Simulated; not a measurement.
Computed with DFT PBE, scalar-relativistic, plane waves, PAW. Cutoff 420 eV, Γ-centred meshes of about 0.25 Å⁻¹ or finer for metals and 0.3 Å⁻¹ for insulators (2π included), Gaussian smearing. No spin polarisation.

Relaxed structures of LaLu2N3, with energies over the first row. Coordination counts N atoms around La and Lu (those within 1.25 times the shortest such distance or 1.15 times the sum of covalent radii; a plus sign parts nearer from farther groups).

```
#    form                           sites  V (Å³/atom)  coordination  ΔE (meV/atom)
1    C2/m  La 4g; Lu 2c, 4h, 2b; N 8j, 4i         15.2    La 6, Lu 6              0
2    C2/c      La 4e; Lu 4e, 4e; N 8f, 4c         15.3    La 6, Lu 6             11
3    Immm          La 2a; Lu 4i; N 2d, 4j         15.3    La 6, Lu 6             12
4  I4/mmm          La 2a; Lu 4e; N 2b, 4e         15.4  La 6, Lu 1+5             37
```

A further structure, relaxed alike:

```xyz
6
Lattice="3.4828 0.0000 0.0000 -1.7414 3.0162 0.0000 0.0000 0.0000 8.6265" Properties=species:S:1:pos:R:3 pbc="T T T"
La    0.0000    0.0000    0.0000
Lu    1.7414    1.0054    5.6669
Lu    0.0000    2.0108    2.9596
N     0.0000    0.0000    4.3133
N     1.7414    1.0054    1.6125
N     0.0000    2.0108    7.0140
```

Question: Where does it fall in the ranking, and at what energy?

Answer: It is the lowest, 13 meV/atom below row 1, with space group P-3m1 (No. 164) and 15.1 Å³/atom. Counting N atoms around La and Lu, this cell and row 1 both have La 6, Lu 6. La is surrounded by 6 N at 2.58 Å, 6 La at 3.48 Å and 6 Lu at 3.58 Å; Lu is surrounded by 6 N at 2.42 Å, 9 Lu at 3.37–3.48 Å and 3 La at 3.58 Å; N on a site of symmetry -3m has 6 Lu at 2.42 Å; N on a site of symmetry 3m has 3 Lu at 2.42 Å and 3 La at 2.58 Å.

The k mesh leaves some 4 meV/atom of noise in the energy of each metallic cell. With atoms moved at random, the further cell came back. Row 1, row 2, row 3 and row 4 had no clear such test and can be saddle points. Some types were kept out of the candidates beforehand, so the set may lack a known form.

Wall times, where recorded: PBE phonon run, 9.3 min on 3 threads; PBE cell relaxation (5 runs, 6 to 12 atoms), 2.7 to 19 min each on one thread. They ran on Intel Xeon at 2.7 GHz. Launch command of the longest: `dft run input.yaml --threads 1 --pin off --max-ram 2560MiB --backend cpu --events-out ev --progress --plain --runs-dir out`. Each time covers all that its run computed. The hosts were shared, and the program was a development build.
